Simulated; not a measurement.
Ta: energy above lowest point and pressure against volume per atom

Equation of state of a cubic crystal from periodic Kohn-Sham density functional theory without spin; pressure of the converged LAPW basis. The results are calculated, by a development build.

Cell of the first row (space group Im-3m, No. 229):
```
cell vectors (Å)
  -1.6143     1.6143     1.6143
   1.6143    -1.6143     1.6143
   1.6143     1.6143    -1.6143
atoms (fractions of the cell vectors)
Ta  0.00000  0.00000  0.00000
```

Settings of every row: formula Ta; structure type bcc; functional r2SCAN; spin treatment none; k mesh 14x14x14; occupation method fermi-dirac; occupation width 0.1 eV; datasets all-electron LAPW; dirac inner shells no; nucleus point.

Limits: modest k-mesh, values are not fully converged in k; no spin-orbit coupling, which can matter with elements this heavy.

| row | volume per atom (Å³) | energy above lowest point (meV/atom) | pressure (GPa) |
| --- | --- | --- | --- |
| 1 | 16.828 | 56.52 | 16.049 |
| 2 | 17.377 | ? | ? |
| 3 | 17.926 | 0 | 1.213 |
| 4 | 18.474 | 6.13 | -4.656 |
| 5 | 19.023 | 30.94 | -9.699 |

Question: what energy above lowest point and pressure should row 2 give?

Worked fit of energy above lowest point. Take u = (V_r/V)^(2/3) − 1 with V_r = 18.2 Å³ an atom, which is twice the finite (Eulerian) strain; such expansions in the strain, on which the Birch-Murnaghan equation of state is built, carry the rest volume and the bulk modulus. The shown rows have u = 0.05364, 0.01016, -0.00991, -0.02905. Least squares give energy above lowest point = 0.56 − 311.87 × u + 25263.4 × u² meV/atom; a straight line predicts inner rows, each left out in turn, worse (root mean square 26 against 0.003 meV/atom). All shown rows lie on it to the printed digit. Its lowest point lies at u = 0.0062, or V = 18.03 Å³ an atom, and the curvature there gives the bulk modulus at fixed shape and fractions, B = (4/9)(1 + u)² E″(u)/V = 202 GPa. The withheld row has u = 0.03133, so the fit gives 0.56 − 311.87 × (0.03133) + 25263.4 × (0.03133)² = 15.59 meV/atom.

The calculation gave 15.56 meV/atom. The fit lies 0.03 meV/atom (0.053 % of the column's range) above it; its largest miss of a shown row is 0.00 meV/atom.

Worked fit of pressure. Take u = (V_r/V)^(2/3) − 1 with V_r = 18.2 Å³ an atom, which is twice the finite (Eulerian) strain; such expansions in the strain, on which the Birch-Murnaghan equation of state is built, carry the rest volume and the bulk modulus. The shown rows have u = 0.05364, 0.01016, -0.00991, -0.02905. Least squares give pressure = −1.8353 + 292.68 × u + 759.19 × u² GPa; a straight line predicts inner rows, each left out in turn, worse (root mean square 0.79 against 0.011 GPa). The rows lie off it by 0.001, -0.004, 0.005, -0.002 (root mean square 0.0034 GPa). The pressure vanishes at u = 0.0062, or V = 18.03 Å³ an atom, and there the bulk modulus at fixed shape and fractions is B = −V dP/dV = (2/3)(1 + u) dP/du = 203 GPa. The withheld row has u = 0.03133, so the fit gives −1.8353 + 292.68 × (0.03133) + 759.19 × (0.03133)² = 8.080 GPa.

The calculation gave 8.065 GPa. The fit lies 0.015 GPa (0.058 % of the column's range) above it; its largest miss of a shown row is 0.005 GPa.
